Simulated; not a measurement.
## Quadrupolar parameters in CdS at a changed volume

The cell is a structure deposited in the COD, relaxed with PBE at fixed cell and then changed (volume scaled by 1.06, ions relaxed).

```
Cd S
1.0
     4.23139    0.00000    0.00000
    -2.11570    3.66449    0.00000
     0.00000    0.00000    6.86913
Cd S
2 2
Direct
  0.33333 0.66667 0.99897
  0.66667 0.33333 0.49897
  0.33333 0.66667 0.37603
  0.66667 0.33333 0.87603
```

Atom numbers follow the list; atoms alike are taken as one site, whose name carries the number of the first.

The numbers come from a DFT calculation (PBE, plane waves and PAW, scalar-relativistic, 420 eV cutoff, Γ-centred 12×12×7 k-points, Fermi–Dirac smearing 0.02 eV).

Conventions: |V_zz| ≥ |V_yy| ≥ |V_xx|, η = (V_xx − V_yy)/V_zz, C_Q = eQV_zz/h.

³³S: I = 3/2, Q = -69.40 mb. Nuclear quadrupole moments: year-2017 set (Pyykkö).

**Question.** Which values are expected at the nuclei?

**Answer.** 

```json
{"site": "Cd", "atoms (order as listed)": "1, 2", "first shell": "4 S at 2.58–2.59 Å", "V_xx, V_yy, V_zz (10²¹ V/m²)": "-0.14, -0.14, 0.28", "η": "0.00", "C_Q (MHz)": "–"}
{"site": "S", "atoms (order as listed)": "3, 4", "first shell": "4 Cd at 2.58–2.59 Å", "V_xx, V_yy, V_zz (10²¹ V/m²)": "0.039, 0.039, -0.077", "η": "0.00", "C_Q (MHz)": "0.130"}
```

An axis of threefold or higher order runs through Cd and S, so V_zz lies along it and η is zero.

Cd has no stable isotope with a ground-state quadrupole moment in the table, so no C_Q is given.

Without spin–orbit coupling (the program notes it for Cd) the gradients can shift by some per cent, and by up to a factor of two, as the program warns.

The run behind this (4 atoms in its input) took 16 s of wall time on one thread of AMD EPYC 9R14 (Zen 4), with a peak memory of 0.57 GiB. The command was `dft run input.yaml --threads 1 --pin off --max-ram 3072MiB --backend cpu --events-out ev --progress --plain --runs-dir out`. The host was shared with other jobs. The program was a development build.
